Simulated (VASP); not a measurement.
# Ga₃Sb: restarted molecular dynamics, 2 variants

Ga₃Sb, I4/mmm (no. 139), 8 atoms in the cell. PBE, molecular dynamics; PAW potentials Sb, Ga (PBE set).

| Restart from | Temperature at the end (K) | The same without a restart (K) | Potential energy at the end (eV/atom) | The same without a restart (eV/atom) | Electronic steps in the first step after the restart | Time (s) |
|---|---|---|---|---|---|---|
| CONTCAR with velocities, WAVECAR read | 445.0 | 445.0 | -3.09382 | -3.09382 | 4 | 104 |
| CONTCAR with velocities, no WAVECAR | 445.0 | 445.0 | -3.09382 | -3.09382 | 13 | 108 |

Limits: 180 fs of 8 atoms are too short for converged averages; the cell is only 4.3 Å across, so each atom moves in step with near copies of itself.

## Input of the first row

INCAR.step1:
```
GGA = PE
PREC = Normal
ENCUT = 200
EDIFF = 1E-6
NELMIN = 4
NELM = 60
ALGO = Fast
LREAL = Auto
LASPH = True
ISMEAR = -1
SIGMA = 0.05
ISYM = 0
LWAVE = True
LCHARG = False
IBRION = 0
NSW = 30
POTIM = 3.0
TEBEG = 1000
ISIF = 2
RANDOM_SEED = 137371 0 0
MDALGO = 2
SMASS = -3
KPAR = 2
```

INCAR.step2, as INCAR.step1 but for:
```
- LWAVE = True
+ LWAVE = False
```

KPOINTS:
```
k-points
0
Gamma
  3 3 2
```

POSCAR.step1:
```
Ga3Sb
1.0
    4.3175980000      0.0000000000      0.0000000000
    0.0000000000      4.3175980000      0.0000000000
    0.0000000000      0.0000000000      9.5209680000
Sb Ga
2 6
Direct
    0.0000000000      0.0000000000      0.0000000000
    0.5000000000      0.5000000000      0.5000000000
    0.5000000000      0.5000000000      0.0000000000
    0.5000000000      0.0000000000      0.2500000000
    0.0000000000      0.5000000000      0.2500000000
    0.0000000000      0.0000000000      0.5000000000
    0.0000000000      0.5000000000      0.7500000000
    0.5000000000      0.0000000000      0.7500000000
```

Commands (each step's output is kept before the next begins):
```
cat potpaw_PBE.64/Sb/POTCAR potpaw_PBE.64/Ga/POTCAR > POTCAR
cp INCAR.step1 INCAR
cp POSCAR.step1 POSCAR
mpirun -np 2 vasp_std > vasp.out
cp CONTCAR POSCAR
cp INCAR.step2 INCAR
mpirun -np 2 vasp_std > vasp.out
```

Changes of the last row against the first:
```
(step 1)
- LWAVE = True
+ LWAVE = False
```

VASP 6.6.1 took 104 s on 2 cores (Intel Xeon 6975P-C (Granite Rapids)), a shared host.
